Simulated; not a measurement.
Computed with DFT PBE, scalar-relativistic, plane waves, PAW. All cells share a 420 eV cutoff and Γ-centred k meshes spaced about 0.3 Å⁻¹ or finer (0.25 for metals, 2π included). No spin polarisation.

Relaxed structures of ZrGa2SiTe2, with energies over the first row. Coordination counts Si or Te atoms around Ga and Zr (for each partner element, those within 1.25 times its shortest distance or 1.15 times the sum of covalent radii, where it is the nearest in units of that sum or under 1.3; a plus sign parts groups by distance over the sum of covalent radii; the shortest distance is added where it exceeds 1.18 times the sum of covalent radii; a slash parts the counts of unlike sites).

| # | form | sites | V (Å³/atom) | coordination | ΔE (meV/atom) |
| --- | --- | --- | --- | --- | --- |
| 1 | P-3m1 | Zr 1a; Ga 2d; Si 1b; Te 2d | 26.6 | Zr 6, Ga 4 | 0 |
| 2 | P-3m1 | Zr 1a; Ga 2d; Si 1b; Te 2d | 24.9 | Zr 6, Ga 3 | 30 |
| 3 | P-4m2 | Zr 1a; Ga 2g; Si 1b; Te 2g | 24.3 | Zr 8, Ga 5 from 3.3 Å | 109 |
| 4 | Pmm2 | Zr 1d; Ga 1d, 1c; Si 1c; Te 1a, 1b | 24.1 | Zr 6, Ga 2/5 | 144 |

A further structure, relaxed alike:

```cif
data_structure
_symmetry_space_group_name_H-M 'P 1'
_symmetry_Int_Tables_number 1
_cell_length_a 7.9967
_cell_length_b 7.9967
_cell_length_c 5.9017
_cell_angle_alpha 91.237
_cell_angle_beta 91.237
_cell_angle_gamma 29.578
_cell_volume 186.24
loop_
_atom_site_label
_atom_site_type_symbol
_atom_site_fract_x
_atom_site_fract_y
_atom_site_fract_z
_atom_site_occupancy
Zr1 Zr 0.77312 0.77312 0.42237 1
Ga1 Ga 0.20254 0.20254 0.11571 1
Ga2 Ga 0.80309 0.80309 0.92963 1
Si1 Si 0.22525 0.22525 0.69429 1
Te1 Te 0.39926 0.39926 0.60493 1
Te2 Te 0.59674 0.59674 0.23306 1
```

Q: Where does it fall in the ranking, and at what energy?

A: It falls between rows 3 and 4, 126 meV/atom above row 1, with space group Cm (No. 8) and 31.0 Å³/atom. Counting Si or Te atoms around Ga and Zr, this cell has Zr 5, Ga 3/4+1 and row 1 has Zr 6, Ga 4. Around Zr lie 2 Si at 2.71 Å, 4 Ga at 2.92–3.02 Å and 3 Te at 2.92–3.01 Å; around Ga on its first site lie 1 Si at 2.52 Å, 2 Te at 2.72 Å, 2 Ga at 2.80 Å and 2 Zr at 2.92 Å; Si is surrounded by 1 Ga at 2.52 Å, 2 Zr at 2.71 Å, 2 Ga at 2.73 Å and 1 Te at 2.75 Å; Te on its first site is surrounded by 1 Si at 2.75 Å, 2 Zr at 3.01 Å and 2 Ga at 3.19 Å; 2 more sites not described.

For metals, differences of a few meV/atom aren't resolved. No dispersion correction is applied, so the spacing and binding between layers, chains or molecules are poorly described (P-3m1 at 24.9 Å³/atom, Cm), and this can change margins and order among such cells. Spin–orbit coupling, which can matter for Te, is left out. Trial moments fell under 0.15 μB along the way in P-3m1, P-4m2 and Pmm2; another start might hold them. With atoms moved at random, row 1 came back. Row 2, row 3, row 4 and the further cell had no clear such test and can be saddle points.

Wall-clock times, where recorded: PBE single point (4 runs, 6 atoms), 22 to 42 s each on one thread; PBE cell relaxation (5 runs, 6 atoms), 69 s to 15 min each on one thread; PBE phonon run, 16 min on 3 threads. They ran on Arm Neoverse V1. Launch command of the longest: `dft run input.yaml --threads 3 --pin off --max-ram 7680MiB --backend cpu --events-out ev --progress --plain --runs-dir out`. Each time covers all that its run computed. The hosts were shared, and the program was a development build.
